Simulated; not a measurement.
Level of theory: DFT PBE, scalar-relativistic, plane waves, PAW. All cells share a 420 eV cutoff and Γ-centred k meshes spaced about 0.3 Å⁻¹ or finer (0.25 for metals, 2π included). No spin polarisation.

All energies are static (0 K, no zero-point motion).

Compare these two cells of Na2Hf2Cd, each relaxed at this level.

A.

```cif
data_structure
_symmetry_space_group_name_H-M 'P6_3/mmc'
_symmetry_Int_Tables_number 194
_cell_length_a 3.2192
_cell_length_b 3.2192
_cell_length_c 28.2149
_cell_angle_alpha 90.000
_cell_angle_beta 90.000
_cell_angle_gamma 120.000
_cell_volume 253.23
loop_
_atom_site_label
_atom_site_type_symbol
_atom_site_symmetry_multiplicity
_atom_site_Wyckoff_symbol
_atom_site_fract_x
_atom_site_fract_y
_atom_site_fract_z
_atom_site_occupancy
Na1 Na 4 e 0.00000 0.00000 0.64913 1
Hf1 Hf 4 f 0.66667 0.33333 0.95805 1
Cd1 Cd 2 c 0.66667 0.33333 0.75000 1
```

B.

```cif
data_structure
_symmetry_space_group_name_H-M 'I4/mmm'
_symmetry_Int_Tables_number 139
_cell_length_a 3.1521
_cell_length_b 3.1521
_cell_length_c 25.9776
_cell_angle_alpha 90.000
_cell_angle_beta 90.000
_cell_angle_gamma 90.000
_cell_volume 258.10
loop_
_atom_site_label
_atom_site_type_symbol
_atom_site_symmetry_multiplicity
_atom_site_Wyckoff_symbol
_atom_site_fract_x
_atom_site_fract_y
_atom_site_fract_z
_atom_site_occupancy
Na1 Na 4 e 0.00000 0.00000 0.09859 1
Hf1 Hf 4 e 0.50000 0.50000 0.21146 1
Cd1 Cd 2 b 0.50000 0.50000 0.00000 1
```

**Question.** Which form is favoured at zero pressure, and by what margin per atom?

**Answer.** B is lower, by 44 meV/atom. A has space group P6_3/mmc (No. 194), 25.3 Å³/atom and no gap on its mesh; B has space group I4/mmm (No. 139), 25.8 Å³/atom and no gap. Counting all near atoms (those within 1.25 times the shortest distance at each site; a plus sign parts nearer from farther groups), A has Na 12, Hf 9+3, Cd 12 and B has Na 12, Hf 8+4, Cd 12. Even the lower one lies +0.12 eV/atom against the reference forms of the elements (uncorrected), so neither is stable at this level. Both come from trial cells of a structure search.

Spin–orbit coupling, which can matter for Hf, is left out. Cells relaxed within their symmetry can be saddle points.

Of two of the runs behind this (PBE cell relaxation; inputs of 5 to 10 atoms), the shorter needed 4.4 min of wall time and the longer 7.7 min, on one thread of Arm Neoverse V2. Launch command: `dft run input.yaml --threads 1 --pin off --max-ram 2560MiB --backend cpu --events-out ev --progress --plain --runs-dir out`. The hosts were shared with other jobs. The program was a development build.
